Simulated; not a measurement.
# BiTe (CsCl-type structure)

Computed with an electronic-structure code (plane waves, PAW, 420 eV cutoff): PBE, scalar-relativistic, no spin polarisation, Γ-centred 10×10×10 mesh, 0.05 eV Gaussian smearing. The datasets are the program's generated set soft_2.

```
Bi Te
1.0
     3.91331    0.00000    0.00000
     0.00000    3.91331    0.00000
     0.00000    0.00000    3.91331
Bi Te
1 1
Direct
  0.00000 0.00000 0.00000
  0.50000 0.50000 0.50000
```

The start was a prototype's sites filled with these elements. The Crystallography Open Database lists the compound in space groups P-3m1, Fm-3m (rock salt), so this is a trial structure.

The geometry was relaxed with PBE and stays fixed; the gap of the first row includes a band path, the others are on their meshes. A negative pressure means that the level wants a smaller cell.

```json
{"level": "PBE", "k-mesh": "10×10×10", "gap (eV)": "metal", "P (GPa)": "0.0", "rough cost (core-min)": "–"}
{"level": "LDA", "k-mesh": "10×10×10", "gap (eV)": "metal", "P (GPa)": "-4.1", "rough cost (core-min)": "0.08"}
{"level": "r²SCAN", "k-mesh": "10×10×10, 500 eV", "gap (eV)": "metal", "P (GPa)": "-0.4", "rough cost (core-min)": "0.19"}
{"level": "PBEsol", "k-mesh": "10×10×10", "gap (eV)": "metal", "P (GPa)": "-2.9", "rough cost (core-min)": "0.08"}
```

(1) Give the gap and the pressure for PBE with spin–orbit coupling (10×10×10).

Answer:

(1) Gap zero (metallic), pressure 1.5 GPa; cost of the order of 30 core-seconds.

**Why the levels differ.**

To first order a pressure P at this geometry moves the equilibrium volume by ΔV/V ≈ P/B0, with B0 = 55 GPa from PBE's equation of state: PBE with spin–orbit coupling 1.50/55.3 = +2.7 %, about 30.8 Å³/atom; r²SCAN −0.42/55.3 = −0.8 %, about 29.7 Å³/atom; PBEsol −2.92/55.3 = −5.3 %, about 28.4 Å³/atom; LDA −4.06/55.3 = −7.3 %, about 27.8 Å³/atom (from 29.96). These are estimates, not relaxations, and those over 6 % overshoot where the cell shrinks, since it stiffens.

The pressures rise from LDA over PBEsol to PBE. The gradient terms favour an uneven density and so weaken the binding; PBEsol's are smaller than PBE's, and LDA has none.

The cell is a metal with an odd number of electrons, and spin polarisation wasn't tried.

Pressures are a third of the stress tensor's trace; costs are rough, on shared cores (Arm Neoverse V2).
